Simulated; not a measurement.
## AlH$_{3}$ (P2_13) at 2 levels of theory

One geometry, relaxed with PBE; plane waves with PAW potentials, scalar-relativistic. No spin polarisation. Gaps are the least over mesh and band path; pressure is positive in compression.

```
Al H
1.0
     5.27309    0.00000    0.00000
     0.00000    5.27309    0.00000
     0.00000    0.00000    5.27309
Al H
4 12
Direct
  0.34625 0.65375 0.15375
  0.84625 0.84625 0.84625
  0.65375 0.15375 0.34625
  0.15375 0.34625 0.65375
  0.03765 0.75690 0.09802
  0.53765 0.74310 0.90198
  0.59802 0.46235 0.24310
  0.40198 0.96235 0.25690
  0.25690 0.40198 0.96235
  0.24310 0.59802 0.46235
  0.74310 0.90198 0.53765
  0.75690 0.09802 0.03765
  0.90198 0.53765 0.74310
  0.09802 0.03765 0.75690
  0.46235 0.24310 0.59802
  0.96235 0.25690 0.40198
```

```tsv
level	cutoff (eV)	k mesh	gap (eV)	pressure (GPa)
PBE	420	4×4×4	3.41	0.0
```

Problem. What comes out on the same cell with r2SCAN?

Solution.
```csv
level,cutoff (eV),k mesh,gap (eV),pressure (GPa)
r2SCAN,500,4×4×4,3.95,-2.1
```

The structure comes from a generated guess; another structure or a mixture of phases may lie lower.

Wall-clock times with 16 atoms in the input, where recorded: PBE cell relaxation, 13 s; PBE single point, 58 s; r2SCAN single point, 1.7 min. They ran on one thread of Arm Neoverse V1. Each time covers all that its run computed. The hosts were shared with other jobs. The program was a development build.
